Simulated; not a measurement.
The calculation used DFT PBE, scalar-relativistic, plane waves, PAW. All cells share a 420 eV cutoff and Γ-centred k meshes spaced at most about 0.3 Å⁻¹ (about 0.25 or finer for metals, 2π included). No spin polarisation.

All energies are static (0 K, no zero-point motion).

Compare these two cells of Ga₂P₃, each relaxed at this level.

A.

```
CELL_PARAMETERS angstrom
3.37335 0.00000 0.00000
0.00000 3.37335 0.00000
0.00000 0.00000 7.85759
ATOMIC_POSITIONS crystal
Ga 0.50000 0.00000 0.37761
Ga 0.00000 0.50000 0.62239
P 0.00000 0.00000 0.00000
P 0.50000 0.00000 0.80407
P 0.00000 0.50000 0.19593
```

B.

```
CELL_PARAMETERS angstrom
2.63915 1.52372 8.68332
-2.63915 1.52372 8.68332
0.00000 -3.04743 8.68332
ATOMIC_POSITIONS crystal
Ga 0.34599 0.34599 0.34599
Ga 0.15401 0.15401 0.15401
Ga 0.84599 0.84599 0.84599
Ga 0.65401 0.65401 0.65401
P 0.75000 0.50366 0.99634
P 0.99634 0.75000 0.50366
P 0.50366 0.99634 0.75000
P 0.49634 0.00366 0.25000
P 0.00366 0.25000 0.49634
P 0.25000 0.49634 0.00366
```

Task: Which form is favoured at zero pressure, and by what margin per atom?

Result: A is lower, by 45 meV/atom. A has space group P-4m2 (No. 115), 17.9 Å³/atom and no gap on its mesh; B has space group R-3c (No. 167), 21.0 Å³/atom and no gap. Counting P atoms around Ga (those within 1.25 times the shortest such distance or 1.15 times the sum of covalent radii, 1.27 where that leaves under three; a plus sign parts nearer from farther groups; the shortest distance is added where it exceeds 1.18 times the sum of covalent radii), A has Ga 4+3 from 2.8 Å and B has Ga 6 from 2.7 Å. A holds P–P nets (shortest 2.28 Å); B holds P–P units of three or more atoms (shortest 2.25 Å). The denser one is the lower, and pressure would at first widen the difference. Even the lower one lies +0.16 eV/atom against the reference forms of the elements (uncorrected), so neither is stable at this level. Both come from invented guesses. The lowest form computed isn't among them: it has the tetradymite type, space group R-3m (No. 166), 17.4 Å³/atom and lies 172 meV/atom below the best shown.

In P-4m2 an odd number of electrons in the primitive cell allows no gap without spin; a larger cell or a magnetic state could open one. Cells relaxed within their symmetry can be saddle points. Some candidate types were left out of the draw beforehand, so a known form may be missing.
